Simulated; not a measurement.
Relaxed sheet of LaSCl:

```
CELL_PARAMETERS angstrom
4.09540 0.00000 0.00000
-2.04770 3.54672 0.00000
0.00000 0.00000 32.00000
ATOMIC_POSITIONS crystal
La 0.00000 0.00000 0.50470
S 0.33333 0.66667 0.54949
Cl 0.33333 0.66667 0.44581
```

Computed with DFT PBE+D3(BJ), scalar-relativistic, plane waves, PAW. Settings: cutoff 420 eV, Γ-centred mesh 6×6×1 on the computed 3-atom cell, Gaussian smearing of 0.02 eV; no spin polarisation. The sheet is isolated along c (Coulomb cut-off).

Atoms relax at each strain; gaps are the least on the k mesh and, where one was run, the band path; stress is positive in compression. Unstrained, the thickness is 3.318 Å; its gap was read on the k mesh alone and doesn't compare with the rows, so it is left out.

(1) How does it respond to strain along x (y held)?

Spin-orbit coupling is left out, which matters for the bands of heavy elements. Empty f levels come out too low without a Hubbard U and can form the conduction band's edge or flat bands above it. The sheet is a generated trial structure of the 1H type, which may not exist.

## Answers

(1) 
```
strain (%)  ΔE (meV/cell)  σxx (N/m)  σyy (N/m)      gap  thickness (Å)
        -2            7.1       0.79       0.41  2.68 eV          3.343
        +2            6.7      -0.73      -0.39  2.64 eV          3.293
        +5           40.2      -1.72      -0.98  2.56 eV          3.260
```

The stresses at ±2 % give C11 = 38 N/m along the strain and C12 = 20 N/m across it. The energy's curvature, (ΔE₊ + ΔE₋)/(ε²·A) with A = 14.53 Å², gives 38 N/m for C11.

Wall-clock times with 3 atoms in the input, where recorded: PBE+D3(BJ) cell relaxation, 8.6 s; PBE+D3(BJ) relaxation (3 runs), 29 to 42 s each. They ran on 2 threads of Arm Neoverse V1. Launch command: `dft run input.yaml --threads 2 --pin off --max-ram 5632MiB --backend cpu --events-out ev --progress --plain --runs-dir out`. The times give a sense of scale, and aren't a controlled comparison. The hosts were shared with other jobs. The program was a development build.
